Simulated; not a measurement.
All numbers below come from an electronic-structure code, DFT PBE, scalar-relativistic, plane waves, PAW. Settings: cutoff 420 eV, Γ-centred meshes spaced at most about 0.3 Å⁻¹, and about 0.25 Å⁻¹ or finer for metals (2π included), Gaussian smearing. No spin polarisation.

Each guess is relaxed in cell and atoms at zero pressure, on a coarse mesh first where it starts far from rest and then on a converged one. The steps can't lower the symmetry of the start, but it can rise. Energies are static (0 K, no zero-point motion).

Two unrelaxed guesses for Sc3SiF:

Guess 1.

```cif
data_structure
_symmetry_space_group_name_H-M 'P6_3/mmc'
_symmetry_Int_Tables_number 194
_cell_length_a 5.9329
_cell_length_b 5.9329
_cell_length_c 5.0911
_cell_angle_alpha 90.000
_cell_angle_beta 90.000
_cell_angle_gamma 120.000
_cell_volume 155.19
loop_
_atom_site_label
_atom_site_type_symbol
_atom_site_symmetry_multiplicity
_atom_site_Wyckoff_symbol
_atom_site_fract_x
_atom_site_fract_y
_atom_site_fract_z
_atom_site_occupancy
Sc1 Sc 6 h 0.83817 0.67633 0.25000 1
Si1 Si 2 c 0.33333 0.66667 0.25000 1
F1 F 2 a 0.00000 0.00000 0.50000 1
```

Guess 2.

```cif
data_structure
_symmetry_space_group_name_H-M 'P6/mmm'
_symmetry_Int_Tables_number 191
_cell_length_a 5.1858
_cell_length_b 5.1858
_cell_length_c 3.7056
_cell_angle_alpha 90.000
_cell_angle_beta 90.000
_cell_angle_gamma 120.000
_cell_volume 86.30
loop_
_atom_site_label
_atom_site_type_symbol
_atom_site_symmetry_multiplicity
_atom_site_Wyckoff_symbol
_atom_site_fract_x
_atom_site_fract_y
_atom_site_fract_z
_atom_site_occupancy
Sc1 Sc 3 f 0.50000 0.00000 0.00000 1
Si1 Si 1 b 0.00000 0.00000 0.50000 1
F1 F 1 a 0.00000 0.00000 0.00000 1
```

Question: Where do they end, and which end is lower?

Answer: Guess 1 ends lower, by 1.23 eV/atom. Guess 1: P6_3/mmc at 15.5 Å³/atom → P6_3/mmc at 16.6 Å³/atom; Guess 2: P6/mmm at 17.3 Å³/atom → P6/mmm at 21.6 Å³/atom. Counting Sc or Si atoms around F (for each partner element, those within 1.25 times its shortest distance or 1.15 times the sum of covalent radii, where it is the nearest in units of that sum or under 1.3; a plus sign parts groups by distance over the sum of covalent radii), the end of guess 1 has F 6 and the end of guess 2 has F 2+6. End of guess 1. Conventional cell: a = 6.285 Å, c = 4.853 Å. Sc is surrounded by 2 F at 2.31 Å, 2 Sc at 2.87 Å, 2 Si at 2.94 Å, 4 Sc at 3.12 Å and 2 Si at 3.15 Å; Si is surrounded by 6 Sc at 2.94 Å and 6 Sc at 3.15 Å; around F lie 6 Sc at 2.31 Å and 2 F at 2.43 Å. End of guess 2. Conventional cell: a = 5.860 Å, c = 3.631 Å. Sc has 4 Sc at 2.93 Å, 2 F at 2.93 Å, 4 Si at 3.45 Å and 2 Sc at 3.63 Å; Si is surrounded by 2 F at 1.82 Å and 12 Sc at 3.45 Å; F is surrounded by 2 Si at 1.82 Å and 6 Sc at 2.93 Å.

Ends held by symmetry can be saddle points.
